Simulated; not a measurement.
Method: DFT PBE, scalar-relativistic, plane waves, PAW. Settings: cutoff 420 eV, Γ-centred meshes spaced at most about 0.3 Å⁻¹, and about 0.25 Å⁻¹ or finer for metals (2π included), Gaussian smearing. No spin polarisation.

Temperature and zero-point effects are left out.

**Question.** Which of these relaxed structures of Zr2BeMo3 is the lowest in energy?
A.

```cif
data_structure
_symmetry_space_group_name_H-M 'P-4m2'
_symmetry_Int_Tables_number 115
_cell_length_a 3.2332
_cell_length_b 3.2332
_cell_length_c 10.0154
_cell_angle_alpha 90.000
_cell_angle_beta 90.000
_cell_angle_gamma 90.000
_cell_volume 104.70
loop_
_atom_site_label
_atom_site_type_symbol
_atom_site_symmetry_multiplicity
_atom_site_Wyckoff_symbol
_atom_site_fract_x
_atom_site_fract_y
_atom_site_fract_z
_atom_site_occupancy
Zr1 Zr 2 g 0.00000 0.50000 0.76184 1
Be1 Be 1 a 0.00000 0.00000 0.00000 1
Mo1 Mo 1 b 0.50000 0.50000 0.00000 1
Mo2 Mo 2 g 0.00000 0.50000 0.43042 1
```

B.

```cif
data_structure
_symmetry_space_group_name_H-M 'P4mm'
_symmetry_Int_Tables_number 99
_cell_length_a 3.7020
_cell_length_b 3.7020
_cell_length_c 7.6508
_cell_angle_alpha 90.000
_cell_angle_beta 90.000
_cell_angle_gamma 90.000
_cell_volume 104.85
loop_
_atom_site_label
_atom_site_type_symbol
_atom_site_symmetry_multiplicity
_atom_site_Wyckoff_symbol
_atom_site_fract_x
_atom_site_fract_y
_atom_site_fract_z
_atom_site_occupancy
Zr1 Zr 1 b 0.50000 0.50000 0.36291 1
Zr2 Zr 1 a 0.00000 0.00000 0.66227 1
Be1 Be 1 b 0.50000 0.50000 0.75281 1
Mo1 Mo 2 c 0.50000 0.00000 0.98211 1
Mo2 Mo 1 a 0.00000 0.00000 0.25778 1
```

C.

```cif
data_structure
_symmetry_space_group_name_H-M 'P-3m1'
_symmetry_Int_Tables_number 164
_cell_length_a 3.2052
_cell_length_b 3.2052
_cell_length_c 11.3842
_cell_angle_alpha 90.000
_cell_angle_beta 90.000
_cell_angle_gamma 120.000
_cell_volume 101.29
loop_
_atom_site_label
_atom_site_type_symbol
_atom_site_symmetry_multiplicity
_atom_site_Wyckoff_symbol
_atom_site_fract_x
_atom_site_fract_y
_atom_site_fract_z
_atom_site_occupancy
Zr1 Zr 2 d 0.33333 0.66667 0.68652 1
Be1 Be 1 a 0.00000 0.00000 0.00000 1
Mo1 Mo 2 d 0.33333 0.66667 0.11839 1
Mo2 Mo 1 b 0.00000 0.00000 0.50000 1
```

**Answer.** B. The next of these, A, lies 106 meV/atom higher. Forms: B P4mm; A P-4m2; C P-3m1. Counting all near atoms (those within 1.25 times the shortest distance at each site; a plus sign parts nearer from farther groups; a slash parts the counts of unlike sites): B has Zr 5/4+5, Be 8+1, Mo 8+1/10; A has Zr 13, Be 4, Mo 4/4+9; C has Zr 6+6, Be 6, Mo 3/6+6. All come from invented guesses. The lowest form computed isn't among them: it has space group Amm2 (No. 38), 16.9 Å³/atom and lies 93 meV/atom below the best shown. Even the lowest of the cells shown lies +0.13 eV/atom against the elements.

Cells relaxed within their symmetry can be saddle points. Some candidate types were left out of the draw beforehand, so a known form may be missing.
